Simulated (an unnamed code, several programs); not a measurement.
ZnBr₂ (fluorite), relaxed with PBE in the unnamed code (plane waves, PAW): it is cubic, Fm-3m (No. 225); conventional cell a = 6.759 Å, 25.73 Å³ an atom. Zn is surrounded by 8 Br at 2.93 Å; Br is surrounded by 4 Zn at 2.93 Å. The cell was then scaled with its shape and fractional coordinates held. The structure was generated, not taken from experiment, and needn't be the ground state; spin polarisation is off.

```tsv
V (Å³/atom)	E (meV/atom)
24.190	13.65
25.734	0.00
26.506	2.66
27.278	10.30
```

Task: Pass a cubic E = c₀ + c₁u + c₂u² + c₃u³, with u = V − 25.927 Å³, through these points.

Result: c₀ = 0.14, c₁ = +1.683, c₂ = 4.812, c₃ = -0.3650 (meV and Å³).

Task: Where is the minimum, and what bulk modulus follows?

Result: dE/du = 0 at u = -0.172, so V₀ = 25.76 Å³. B = V₀ d²E/dV² = 25.76 × (2c₂ + 6c₃u) = 25.76 × 9.999 = 258 meV/Å³, and 1 meV/Å³ is 0.16022 GPa: 41 GPa. A third-order Birch-Murnaghan fit to all five points gives 25.75 Å³ and 41 GPa.

Task: Predict the energy and the pressure at the withheld volume, 24.962 Å³.

Result: With u = -0.965: E ≈ 3.32 meV and P = −dE/dV ≈ +1.38 GPa. The run gives 3.26 meV and, from its stress, +1.37 GPa.

Time and hardware: 5 of the runs behind this (PBE single point; inputs of 3 atoms) needed 0.81 to 0.95 s of wall time each (median 0.85 s), on 2 threads of Arm Neoverse V1. The hosts were shared with other jobs. The unnamed code was a development build.
